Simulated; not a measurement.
TlS under changes of volume

One of the cells (27.322 Å³/atom); the others are scaled copies at fixed shape and fractional positions:

```
CELL_PARAMETERS angstrom
0.00000 3.01186 3.01186
3.01186 0.00000 3.01186
3.01186 3.01186 0.00000
ATOMIC_POSITIONS crystal
Tl 0.00000 0.00000 0.00000
S 0.50000 0.50000 0.50000
```

The cell was built by a generator and needn't be a form met in nature.

```yaml
Program: an electronic-structure code
Functional: PBE
Potentials_or_basis: all-electron LAPW, scalar-relativistic
Cutoff: 187 eV (chosen from the basis error)
Basis_error_allowed: 0.0005 eV/atom
k_mesh: 8 × 8 × 8
Occupations: fermi-dirac, width 0.05 eV
Spin: no spin polarisation
```

```tsv
volume (Å³/atom)	energy over the lowest point (meV/atom)	pressure (GPa)
25.682	0.00	-0.9
26.229	4.66	-1.7
26.775	11.90	-2.4
27.322	21.39	-3.1
27.868	32.81	-3.6
28.414	45.92	-4.0
28.961	?	?
```

Task: What does the run at 28.961 Å³/atom give?

Result: Energy over the lowest point 60.47 meV/atom; pressure -4.4 GPa.

Worked out: A Birch-Murnaghan fit of order 3 (a polynomial in V^(-2/3)) to the other rows has its minimum at 25.12 Å³/atom, just outside them, with B0 = V·E''(V) = 46 GPa and B' = 5.3. It gives 60.51 meV/atom at 28.961 Å³/atom, against the run's 60.47, and -dE/dV = -4.5 GPa, against -4.4.

Energies are extrapolated to zero smearing.

Run times: 7 timed runs behind this (PBE single point; inputs of 2 atoms) took 3.9 to 4.4 s of wall time each (median 4 s), on one thread of Intel Xeon 6975P-C (Granite Rapids). Launch command: `dft run input.yaml --threads 1 --pin off --max-ram 3072MiB --backend cpu --events-out ev --progress --plain --runs-dir out`. The hosts were shared, so the times are rough. The program was a development build.
